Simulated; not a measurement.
CuO:

```xyz
2
Lattice="2.5526 0.0000 0.0000 0.0000 2.5526 0.0000 0.0000 0.0000 2.5526" Properties=species:S:1:pos:R:3 pbc="T T T"
Cu    0.0000    0.0000    0.0000
O     1.2763    1.2763    1.2763
```

Measurements of this composition are mostly on another form, of space group No. 15.

| Item | Value |
| --- | --- |
| Program | unnamed code |
| Task | relaxation of cell and atoms |
| Functional | PBE |
| Potentials or basis | built-in PAW |
| Cutoff | 420 eV (not typed: the program's choice for these potentials) |
| k mesh | 10 × 10 × 10 |
| Occupations | fermi-dirac, width 0.05 eV |
| Spin | no spin polarisation |
| Hubbard terms | Cu d U = 2 eV |

At the start: volume 8.32 Å³/atom.

Q: Where does the relaxation end?

A: It ends after 8 steps and the volume is 9.22 Å³/atom (+10.9 %); space group Pm-3m (No. 221, to 0.05 Å).

The path:
```tsv
step	energy change (eV)	largest force (eV/Å)	volume (Å³)
1	0.0000	0.0000	16.63
2	-0.0735	0.0000	17.40
3	-0.0992	0.0000	18.21
4	-0.0991	0.0000	18.34
5	-0.1120	0.0000	18.34
6	-0.1119	0.0000	18.43
7	-0.1118	0.0000	18.44
8	-0.1124	0.0000	18.44
```

Final structure:
```
Cu O
1.0
     2.64202    0.00000    0.00000
     0.00000    2.64202    0.00000
     0.00000    0.00000    2.64202
Cu O
1 1
Direct
  0.00000 0.00000 0.00000
  0.50000 0.50000 0.50000
```

Caveat: the plane-wave basis is chosen anew once the cell has moved, so the energies of steps on either side of that aren't comparable; the pressure holds a Pulay correction of +0.7 GPa for the finite cutoff; an odd number of electrons without spin polarisation forces a metal; a magnetic or distorted state may lie lower; the run has no spin polarisation; U without spin polarisation on a metal has little footing.

Cost: the PBE+U cell relaxation behind this (2 atoms in its input) took 7 s of wall time on 2 threads of Arm Neoverse V2, with a peak memory of 0.29 GiB. Command: `dft run input.yaml --threads 2 --pin off --max-ram 5632MiB --backend cpu --events-out ev --progress --plain --runs-dir out`. The host was shared with other jobs. The program was a development build.
